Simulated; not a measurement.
Question: Write an input for a single-point calculation of LiAcO2 with PBE (scalar-relativistic), a cutoff of 600 eV (density cutoff 5 times that), a Γ-centred 6×6×6 mesh and Gaussian smearing of 0.05 eV, without spin polarisation. Forces, stress and eigenvalues are wanted. The structure:
```
CELL_PARAMETERS angstrom
1.8739971809 1.0819527768 6.8033248799
-1.8739971809 1.0819527768 6.8033248799
0.0000000000 -2.1639055538 6.8033248799
ATOMIC_POSITIONS crystal
Li 0.5000000000 0.5000000000 0.5000000000
Ac 0.0000000000 0.0000000000 0.0000000000
O 0.2667000000 0.2667000000 0.2667000000
O 0.7333000000 0.7333000000 0.7333000000
```

Answer: 
```yaml
crystal:
  lattice:
    - [1.8739971809, 1.0819527768, 6.8033248799]
    - [-1.8739971809, 1.0819527768, 6.8033248799]
    - [0.0, -2.1639055538, 6.8033248799]
  atoms:
    - { symbol: Li, position: [0.5, 0.5, 0.5] }
    - { symbol: Ac, position: [0.0, 0.0, 0.0] }
    - { symbol: O, position: [0.2667, 0.2667, 0.2667] }
    - { symbol: O, position: [0.7333, 0.7333, 0.7333] }
basis:
  ecutwfc: 600
  ecutrho_ratio: 5
kpoints:
  mp_grid: { grid: [6, 6, 6] }
hamiltonian:
  xc: pbe
scf:
  occupations: { method: gaussian, width: 0.05 }
output:
  forces: true
  stress: true
  eigenvalues: true
```

Launched as:
```sh
dft run input.yaml --threads 2 --pin off --max-ram 3072MiB --backend cpu --events-out ev --progress --plain --runs-dir out
```

Run as written, it has 36 valence electrons, 2793 plane waves at Γ, 12 symmetry operations and 32 irreducible k-points; it took 9 SCF iterations in all. Cost: 2.4 s on 2 threads of Intel(R) Xeon(R) 6975P-C (Granite Rapids), on a shared host, peak memory 0.58 GiB.

The cell came from substitution into a structure type; whether the compound takes it is for experiment to say.
